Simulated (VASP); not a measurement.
# MgH₂S: constrained RPA: how the levels kept from screening move one pair's Coulomb integrals

MgH₂S, molecule in box, 4 atoms in the cell. PBE, constrained RPA for the effective Coulomb interaction; PAW potentials Mg_GW, S_GW, H_GW (PBE set).

Room added around the molecule (Å): 8; Target states: HOMO and LUMO; Empty bands asked for: 330; Cutoff of the response function (eV): 80.

## Input

INCAR.step1:
```
SYSTEM = MgH2S
  ENCUT = 420
  PREC = Accurate
  ISMEAR = -1
  SIGMA = 0.02
  LASPH = .True.
  EDIFF = 1E-7
  GGA = PE
  ALGO = Normal
  NELM = 150
  LWAVE = .True.
  LCHARG = .False.
```

INCAR.step2, as INCAR.step1 but for:
```
- NELM = 150
+ NELM = 40
+ NELMIN = 12
+ NBANDS = 335
+ LOPTICS = .True.
```

INCAR.step3:
```
SYSTEM = MgH2S
  ENCUT = 420
  PREC = Accurate
  ISMEAR = -1
  SIGMA = 0.02
  LASPH = .True.
  GGA = PE
  ALGO = CRPA
  NBANDS = 336
  ENCUTGW = 80
  PRECFOCK = Fast
  LOCALIZED_BASIS = BLOCH
  LWAVE = .False.
  LCHARG = .False.
  NTARGET_STATES = 5 6
```

INCAR.step4, as INCAR.step3 but for:
```
+ NCRPA_BANDS = 5 6
```

INCAR.step5 to INCAR.step6 change the same tag again: NCRPA_BANDS = 4 5 6 7, 3 4 5 6 7 8.

KPOINTS:
```
k-points
0
Gamma
  1 1 1
```

POSCAR:
```
MgH2S
1.0
    8.9100000000      0.0000000000      0.0000000000
    0.0000000000     11.9100000000      0.0000000000
    0.0000000000      0.0000000000     10.3400000000
Mg S H
1 1 2
Direct
    0.5084960700      0.4466624700      0.5175580300
    0.4490011200      0.5958900000      0.3866972900
    0.5509988800      0.3357556700      0.6133027100
    0.5478787900      0.6642443300      0.4455560900
```

Commands (each step's output is kept before the next begins):
```
cat potpaw_PBE.64/Mg_GW/POTCAR potpaw_PBE.64/S_GW/POTCAR potpaw_PBE.64/H_GW/POTCAR > POTCAR
cp INCAR.step1 INCAR
mpirun -np 4 vasp_std > vasp.out
cp INCAR.step2 INCAR
mpirun -np 4 vasp_std > vasp.out
cp INCAR.step3 INCAR
mpirun -np 4 vasp_std > vasp.out
rm WFULL*.tmp
cp INCAR.step4 INCAR
mpirun -np 4 vasp_std > vasp.out
rm WFULL*.tmp
cp INCAR.step5 INCAR
mpirun -np 4 vasp_std > vasp.out
rm WFULL*.tmp
cp INCAR.step6 INCAR
mpirun -np 4 vasp_std > vasp.out
```

## Result

- Smallest screened Coulomb mean in the table (eV): 5.97
- Largest (eV): 6.18

The same integrals with different levels kept from screening:

| Transitions left out of the screening | Number of target states | Screened Coulomb mean (eV) | Screened exchange between states (eV) | Bare exchange between states (eV) |
|---|---|---|---|---|
| nothing | 2 | 5.97 | 0.12 | 0.17 |
| HOMO and LUMO (bands 5 to 6) | 2 | 5.99 | 0.13 | 0.17 |
| HOMO-1 to LUMO+1 (bands 4 to 7) | 2 | 6.06 | 0.13 | 0.17 |
| HOMO-2 to LUMO+2 (bands 3 to 8) | 2 | 6.18 | 0.13 | 0.17 |

Target levels:

| Band | Energy (eV) | Occupation |
|---|---|---|
| 5 | -5.59 | 1.00 |
| 6 | -1.35 | 0.00 |

VASP 6.6.1 took 163 s on 4 cores (Intel Xeon Platinum 8488C (Sapphire Rapids)), a shared host.
